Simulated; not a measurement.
# Band structure of BiSb

```yaml
crystal:
  lattice:
    - [0.00000, 3.56915, 3.56915]
    - [3.56915, 0.00000, 3.56915]
    - [3.56915, 3.56915, 0.00000]
  atoms:
    - { symbol: Sb, position: [0.00000, 0.00000, 0.00000] }
    - { symbol: Bi, position: [0.25000, 0.25000, 0.25000] }
```

Atom numbers follow the list: Sb1, Bi2.

The structure comes from a relaxation in the same program, started in the zincblende type, and has space group F-43m. Whether it is a known phase or the ground state wasn't checked.

No spin–orbit coupling, which matters for the heavy atoms here.

Computed with DFT, PBE, all-electron LAPW, scalar-relativistic.

Settings: a Γ-centred 10×10×10 k mesh, Fermi–Dirac smearing of 0.08 eV, basis error target 1 meV/atom, no spin polarisation.

Points in fractions of the reciprocal vectors of this cell: Γ (0, 0, 0), X (-0.5, -0.5, 0), U (-0.375, -0.375, 0.25), K (-0.375, 0, 0.375), L (0, 0, 0.5), W (-0.5, -0.25, 0.25). The path joins them by straight lines in the order Γ–X–U–K–Γ–L–W–X; legs that retrace an earlier one aren't tabulated. Energies are in eV from the Fermi level.

(1) List the levels at U between -14 and 5 eV.

(2) List the levels at Γ between -14 and 5 eV.

(3) List the levels at W between -14 and 5 eV.

(4) What is the band gap?

## Answers

(1) -10.82, -8.95, -3.55, -2.85, -0.47, 1.11, 3.17, 3.36, 4.94.

(2) -12.04, -6.48, -1.49 (×3), 0.73 (×3), 3.65.

(3) -10.77, -9.01, -3.36, -3.34, 0.44, 0.93, 2.68, 2.83.

(4) none: bands cross the Fermi level, a metal.

Timing: the run behind this (2 atoms in its input) took 50 s on one thread (processor not recorded). The program was a development build.
